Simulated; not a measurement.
All numbers below come from DFT PBE, scalar-relativistic, plane waves, PAW. Settings: cutoff 420 eV, Γ-centred meshes spaced at most about 0.3 Å⁻¹ (2π included), Gaussian smearing. No spin polarisation in the final relaxations.

Temperature and zero-point effects are left out.

Two relaxed structures of Cd4Te3Se:

A.

```xyz
8
Lattice="6.5151 0.0000 0.0000 0.0000 6.5151 0.0000 0.0000 0.0000 6.5151" Properties=species:S:1:pos:R:3 pbc="T T T"
Cd    4.9431    4.9431    1.5720
Cd    4.9431    1.5720    4.9431
Cd    1.5720    4.9431    4.9431
Cd    1.5720    1.5720    1.5720
Te    0.0000    3.2576    3.2576
Te    3.2576    0.0000    3.2576
Te    3.2576    3.2576    0.0000
Se    0.0000    0.0000    0.0000
```

B.

```xyz
8
Lattice="4.6110 0.0000 0.0000 0.0000 4.6110 0.0000 0.0000 0.0000 12.9924" Properties=species:S:1:pos:R:3 pbc="T T T"
Cd    2.3055    0.0000    7.9492
Cd    0.0000    2.3055   11.3068
Cd    2.3055    0.0000    1.6856
Cd    0.0000    2.3055    5.0432
Te    0.0000    0.0000    0.0000
Te    2.3055    2.3055    3.3661
Te    2.3055    2.3055    9.6263
Se    0.0000    0.0000    6.4962
```

Problem. Which arrangement of the elements on these sites is preferred, and by what margin?

Solution. They are level within the accuracy (1 meV/atom apart, with B the lower in these runs). The two share one framework of sites and differ in which element sits where. A has Te and Se ordered on zinc blende sites, space group P-43m (No. 215), 34.6 Å³/atom and a gap of 0.48 eV on its mesh; B has Te and Se ordered on zinc blende sites, space group P-4m2 (No. 115), 34.5 Å³/atom and a gap of 0.48 eV. Counting Se or Te atoms around Cd (for each partner element, those within 1.25 times its shortest distance or 1.15 times the sum of covalent radii, where it is the nearest in units of that sum or under 1.3), A and B both have Cd 4. Both come from invented guesses.

These runs have no spin–orbit coupling, which can matter for Te. Kohn–Sham gaps at this level usually fall short of measured ones. The missing spin–orbit coupling can work the other way here. Cells relaxed within their symmetry can be saddle points.

Time and hardware: of two of the runs behind this (PBE cell relaxation; inputs of 8 atoms), the shorter took 5 min of wall time and the longer 14 min, on one thread of Intel Xeon at 2.5 GHz (Skylake/Cascade Lake). Launch command: `dft run input.yaml --threads 1 --pin off --max-ram 2560MiB --backend cpu --events-out ev --progress --plain --runs-dir out`. The hosts were shared, and the program was a development build.
